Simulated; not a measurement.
Working through a ranking of structure types by relaxed energy of Mg3Zr on several prototypes

Program: an electronic-structure code, Python API.

At the Python prompt:
```pycon
>>> import dft as az
>>> import numpy as np
>>> import pandas as pd
>>> def reo3(A, B, a):
...     return (
...         az.Lattice.cubic(a)
...         .space_group(221)
...         .atom(A, (0, 0, 0))
...         .atom(B, (0.5, 0, 0))
...     )
...
>>> def cu3au(A, B, a):
...     return (
...         az.Lattice.cubic(a)
...         .space_group(221)
...         .atom(A, (0, 0, 0))
...         .atom(B, (0, 0.5, 0.5))
...     )
...
>>> def fe3al(a_site, b_site, a):
...     return (
...         az.Lattice.fcc(a)
...         .space_group(225)
...         .atom(a_site, (0, 0, 0))
...         .atom(b_site, (0.5, 0.5, 0.5))
...         .atom(b_site, (0.25, 0.25, 0.25))
...         .primitive()
...     )
...
>>> def ground_state(name, crystal):
...     calc = (
...         crystal.calculation()
...         .basis(420)
...         .functional("pbesol")
...         .kpoints(spacing=0.16)
...         .occupations("fermi_dirac", width=0.1)
...         .stress()
...         .band_table()
...     )
...     calc = calc.relax(force_tolerance=0.01, max_steps=60, cell=True)
...     return calc.run(threads=1)
...
>>> def relaxed_twice(name, crystal):
...     # the second pass draws mesh and plane waves anew for the relaxed cell
...     first = ground_state(name, crystal)
...     again = az.Crystal(lattice=az.Lattice.of(first.lattice.cell_ang))
...     for site in first.report["lattice"]["sites"]:
...         again = again.atom(site["symbol"], site["position_frac"])
...     return ground_state(name, again)
...
>>> def pressure_gpa(outcome):
...     return float(np.trace(outcome.report["stress_gpa"]) / 3)
...
>>> def volume_per_atom(outcome):
...     return abs(np.linalg.det(outcome.lattice.cell_ang)) / len(outcome.lattice.sites)
...
>>> phases = {}
>>> phases["ReO3"] = reo3("Zr", "Mg", 4.85)
>>> phases["Cu3Au"] = cu3au("Zr", "Mg", 4.44)
>>> phases["Fe3Al"] = fe3al("Zr", "Mg", 7.05)
>>> done = {}
>>> for name, crystal in phases.items():
...     try:
...         done[name] = relaxed_twice(name, crystal)
...     except az.NonConvergedError as error:
...         print(name, "did not converge:", str(error)[:120])
...
>>> energy = {name: o.report["energy_sigma0_ev"] / len(o.lattice.sites) for name, o in done.items()}
>>> lowest = min(energy.values())
>>> rows = [(name, len(o.lattice.sites), 1000 * (energy[name] - lowest), pressure_gpa(o), volume_per_atom(o)) for name, o in done.items()]
>>> rows.sort(key=lambda row: row[2])
>>> print(pd.DataFrame(rows, columns=["phase", "atoms", "dE (meV/atom)", "P (GPa)", "V (A^3/atom)"]).round(4).to_string(index=False))
phase  atoms  dE (meV/atom)  P (GPa)  V (A^3/atom)
Cu3Au      4         0.0000  -0.0038       21.6175
Fe3Al      4        67.9312  -0.0120       21.3485
 ReO3      4      1475.0852   0.0168       50.1243
```

Caveats:
- Pressure is positive in compression.
- The cells are built on prototypes, so most aren't the phase found in nature. Rows bear the name of their start, and a relaxation keeps or raises the symmetry. Differences under 10 to 15 meV an atom lie within the error of mesh and functional.
- The whole script took 2.8 min on 1 thread of Arm Neoverse V1, on a shared host, peak memory 0.6 GiB.
